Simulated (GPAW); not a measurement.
The system is CuO.

```
Cu O
1.0
     3.17953    0.00000    0.00000
    -1.58977    2.75356    0.00000
     0.00000    0.00000    4.43149
Cu O
2 2
Direct
  0.00000 0.00000 0.00000
  0.00000 0.00000 0.50000
  0.33333 0.66667 0.25000
  0.66667 0.33333 0.75000
```

Measurements of this composition are mostly on another form, of space group No. 15.

```yaml
Program: GPAW 26.7.0
Task: relaxation of cell and atoms
Functional: PBE
Dispersion: D3(BJ)
Potentials_or_basis: GPAW PAW data sets (gpaw-data 1.2.1)
Cutoff: 800 eV
Basis: pw
k_mesh: 6 × 6 × 4
Occupations: fermi-dirac, width 0.05 eV
Spin: no spin polarisation
```

At the start: pressure 2.6 GPa; volume 9.70 Å³/atom.

**Question.** How do energy, volume and symmetry change on relaxing?

**Answer.** Over 9 steps the energy falls by 186.4 meV/atom and the volume is 9.48 Å³/atom (-2.3 %); space group P6_3/mmc (No. 194, to 0.05 Å).

Step by step:
| step | energy change (eV) | largest force (eV/Å) | pressure (GPa) | volume (Å³) |
| --- | --- | --- | --- | --- |
| 1 | 0.0000 | 0.0000 | 2.62 | 38.80 |
| 2 | -0.0778 | 0.0000 | 1.80 | 38.86 |
| 3 | -0.4721 | 0.0000 | -2.50 | 39.20 |
| 4 | -0.6742 | 0.0001 | -5.21 | 39.39 |
| 5 | -0.7219 | 0.0001 | -5.99 | 39.33 |
| 6 | -0.7298 | 0.0001 | -5.52 | 39.15 |
| 7 | -0.7390 | 0.0001 | -3.81 | 38.69 |
| 8 | -0.7444 | 0.0000 | -1.41 | 38.16 |
| 9 | -0.7458 | 0.0000 | -0.07 | 37.91 |

Final structure:
```
CELL_PARAMETERS angstrom
2.92828 0.00000 0.00000
-1.46414 2.53597 0.00000
0.00000 0.00000 5.10569
ATOMIC_POSITIONS crystal
Cu 0.00000 0.00000 0.00000
Cu 0.00000 0.00000 0.50000
O 0.33333 0.66667 0.25000
O 0.66667 0.33333 0.75000
```

Caveat: the k mesh is coarse (spacing up to 0.38 Å⁻¹), so the values aren't converged; with this Cu data set, volumes or pressures lay over 1.5 % or 2 GPa off other programs in two to four cells of ten; the real-space grid changes only in steps as the cell moves; the run has no spin polarisation; pairwise dispersion overbinds metals, which lowers pressure and volume.

Run time: the PBE+D3(BJ) cell relaxation behind this (4 atoms in its input) took 1.7 min on one thread of AMD EPYC 9R45 (Zen 5). The host was shared, so the time is rough.
